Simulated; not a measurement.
# Two states of EuAg4Sb2

```
Eu Ag Sb
1.0
     2.31709    4.00610    0.00496
    -2.30860    4.00120    0.00036
     0.00518   -2.66376    8.01988
Eu Ag Sb
1 4 2
Cartesian
  -0.0206 5.2127 7.8907
  0.0644 0.1013 3.4005
  0.1026 5.4043 4.4095
  0.1891 2.7590 2.3715
  0.0540 2.7448 5.6852
  -0.0991 0.1418 6.3861
  0.1219 5.3445 1.7402
```

Level: PBE; 420 eV; 5×5×3 (shifted by 0, 0.5, 0 steps) mesh; fermi-dirac occupations (width 0.1413 eV); the program, fixed geometry.

State A: no moments (no spin polarisation). State B: Eu1 up (collinear spin).

Task: Which state is lower, and how do they differ?

Result: State B is lower by 969.8 meV an atom at zero smearing; in free energy at this smearing B lies -889.1 meV an atom from A.

| state | free energy (meV/atom) | largest moment in a small sphere (μB) | net moment (μB/cell) | gap on mesh (eV) | pressure (GPa) | largest force (eV/Å) |
| --- | --- | --- | --- | --- | --- | --- |
| A | 889.1 | 0.00 | 0.00 | metal | 5.8 | 1.50 |
| B | 0.0 | 6.62 | 6.77 | metal | 7.3 | 1.74 |

Origin: a strained cell with displaced atoms, so it need not be a known compound. Caveats: the k mesh is coarse if the cell is a metal; atoms or cell far from equilibrium; f shells without a U or exact exchange are poorly placed; open f shell without moments.

Timing: of two timed runs behind this (inputs of 7 atoms), the shorter needed 2.6 min of wall time and the longer 3.6 min, on one thread (processor not recorded). The program was a development build.
